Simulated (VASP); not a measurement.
Slab: Ni5C2, a slab with vacuum.

```xyz
7
Lattice="2.4920 0.0000 0.0000 -1.2460 2.1581 0.0000 0.0000 0.0000 29.1360" Properties=species:S:1:pos:R:3 pbc="T T T"
Ni    0.0000    0.0000    6.5000
Ni    0.0000    1.4388    8.5340
Ni    1.2460    0.7194   10.5680
Ni    0.0000    0.0000   12.6020
Ni    0.0000    1.4388   14.6360
C     0.0000    1.4388   22.6360
C     1.2460    0.7194   22.6360
```

The cell was built by a generator and needn't be a form met in nature.

Base run:

- Program: VASP 6.6.1
- Functional: optB86b-vdW
- Potentials or basis: VASP PAW PBE potentials, release 64 (Ni, C)
- Cutoff: 520 eV
- k mesh: 12 × 12 × 1
- Occupations: fermi-dirac, width 0.05 eV
- Spin: collinear spin, ferromagnetic start
- Starting moments: [1.0, 1.0, 1.0, 1.0, 1.0, 0.0, 0.0] μB

Its results: band gap on the k mesh none (metal or under the smearing width); net moment 3.31 μB per cell; site moments Ni +0.67, +0.69, +0.66; C +0.00 μB; largest force 0.329 eV/Å.

Question: The run is repeated on the same cell with these changes: functional from optB86b-vdW to vdW-DF2. What comes out?

Answer: Band gap on the k mesh none (metal or under the smearing width); net moment 3.15 μB per cell; site moments Ni +0.64, +0.65, +0.63; C +0.00 μB; largest force 0.332 eV/Å.

Caveats: the PAW data sets were made with another functional, which shifts forces and pressure a little.

Wall-clock times with 7 atoms in the input: vdW-DF2 single point, 17 min; optB86b-vdW single point, 17 min. They ran on one MPI rank of Intel Xeon 6975P-C (Granite Rapids). Launch command: `mpirun -np 1 vasp_std > vasp.out`. This isn't a like-for-like benchmark. The hosts were shared, so the times are rough.
